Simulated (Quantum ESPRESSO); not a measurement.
InHg, 2 atoms in the cell. The structure is hexagonal, space group P-6m2 (No. 187). Conventional cell: a = 3.319 Å, b = 3.319 Å, c = 5.021 Å, α = 90.00°, β = 90.00°, γ = 120.00°. Around In (site symmetry -6m2) lie 6 Hg at 3.16 Å and 6 In at 3.32 Å. Hg (site symmetry -6m2) has 6 In at 3.16 Å and 6 Hg at 3.32 Å as nearest neighbours. The cell was built by a generator and needn't be a form met in nature.

| Property | Result |
| --- | --- |
| Program | Quantum ESPRESSO 7.5 |
| Task | single point |
| Functional | PBE |
| Potentials or basis | SSSP 1.3 efficiency PBE |
| Cutoff | 816 eV |
| Density cutoff | 5987 eV |
| k mesh | 9 × 9 × 6 |
| Occupations | fermi-dirac, width 0.05 eV |
| Spin | no spin polarisation |
| Mixing beta | 0.5 |
| Most SCF iterations | 120 |
| SCF threshold | 4e-10 Ry |

Potentials or basis: SSSP 1.3 efficiency PBE.

Command:

```sh
$ OMP_NUM_THREADS=1 python run.py
```

Hardware: 1 thread of AMD EPYC 9R14 (Zen 4) (shared host).

Question: How long does it take, and how much memory?

Answer: Run time: 34 s on 1 thread of AMD EPYC 9R14 (Zen 4), with other jobs on the host, peak memory 0.29 GiB. Counts: scf iterations 9, k pools 1, bands 24, k points 48, g dense 50307.
